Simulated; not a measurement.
## F in β-Si3N4: two kinds of site compared

Calculated with an electronic-structure code (density functional theory, PAW, plane waves); no spin–orbit coupling unless a column names it. Supercells of about 43 atoms, the single k point (¼, ¼, ¼); each charge state relaxed with PBEsol, HSE06 on those atoms; monopole and alignment terms included (assumed dielectric constant 8). The valence top and gap of the host come from its small cell on a dense mesh, lined up by the mean potential; the HSE06 gap is 5.76 eV. E₀ is the formation energy against the elements with the Fermi level at the valence top. One formula unit forms from the elements with ΔH = -8.33 eV.

```csv
site,change in Si atoms,change in N atoms,charge q,E₀ (eV),moment (μB),nearest atoms at the end (Å)
"F started in the widest void at (0.068, 0.075, 0.448)",0,0,0,0.36,1.0,"N 2.10, Si 2.35, N 2.64, N 2.67"
"F started in the widest void at (0.068, 0.075, 0.448)",0,0,−1,1.21,0 (no spin),"Si 1.83, N 2.34, N 2.46, N 2.47"
"F started on a N site at (0.700, 0.670, 0.417)",0,-1,+2,-2.71,0 (no spin),"Si 1.81, Si 1.81, N 2.68, N 2.68"
"F started on a N site at (0.700, 0.670, 0.417)",0,-1,+1,0.14,1.0,"Si 1.64, Si 2.26, Si 2.45, N 2.50"
"F started on a N site at (0.700, 0.670, 0.417)",0,-1,0,2.51,0 (no spin),"Si 1.78, Si 1.78, N 2.25, N 2.41"
"F started on a N site at (0.700, 0.670, 0.417)",0,-1,−1,6.38,1.0,"Si 1.75, Si 1.93, N 2.30, N 2.32"
```

With 3Δμ(Si) + 4Δμ(N) = ΔH, both Δμ ≤ 0, a state costs E = E₀ − ΣΔn·Δμ + q·E_F. The potential of F shifts all rows alike, so it doesn't bear on the site.

**Question.** At the Si-rich limit (Δμ(Si) = 0.00, Δμ(N) = -2.08 eV) with the Fermi level at 0.15 of the gap (0.86 eV), which site wins among these states?

**Answer.** F started on a N site at (0.700, 0.670, 0.417), q = +2: -3.07 eV; F started in the widest void at (0.068, 0.075, 0.448), q = −1: 0.35 eV. The first lies 3.42 eV below the second.

**Question.** At the N-rich limit (Δμ(Si) = -2.78, Δμ(N) = 0.00 eV) with the Fermi level at 0.15 of the gap (0.86 eV), which site wins among these states?

**Answer.** F started on a N site at (0.700, 0.670, 0.417), q = +2: -0.99 eV; F started in the widest void at (0.068, 0.075, 0.448), q = −1: 0.35 eV. The first lies 1.34 eV below the second.

States whose charge sits in a host band, or whose spin is in doubt, are left out. One k point, a small cell and PBEsol atoms leave errors of several tenths of an eV. Sites or charges missing from the table could lie lower, so a margin could be narrower or wider. A negative energy means that F would rather form a compound, which bounds its potential.

Fluorine favours the nitrogen site at both chemical limits, chiefly because the Fermi level lies low in the gap. Fluoride needs two fewer electrons than the nitride ion it replaces, so the +2 state is the natural ionic one, and giving up those electrons pays most in p-type conditions. Si-rich conditions widen the margin because removing nitrogen then costs less. In the void, fluorine instead acts as an acceptor: the neutral atom lacks one electron of a full shell, and on capturing it moves to 1.83 Å from a silicon atom, which suggests a weak bond to an already saturated centre.

These opposite charges make the preference conditional. Raising the Fermi level penalises the substitutional donor and favours the interstitial acceptor, and the tabulated energies reverse the order while the Fermi level is still in the lower half of the gap, at both limits. Fluorine would therefore probably compensate itself rather than dope strongly either way. The energies don't show whether fluorine in a void can reach a nitrogen site, which requires a vacancy or the displacement of nitrogen.

Cost: 10 of the runs behind this (HSE06 single point; inputs of 2 to 43 atoms) needed 4.6 to 48 s of wall time each (median 19 s), on 2 to 8 threads of AMD EPYC 7R13 or Arm Neoverse V2 (where recorded), plus one NVIDIA GB300 or H100 GPU for 6 of the runs. Some machines were shared, so the times are rough. The program was a development build.
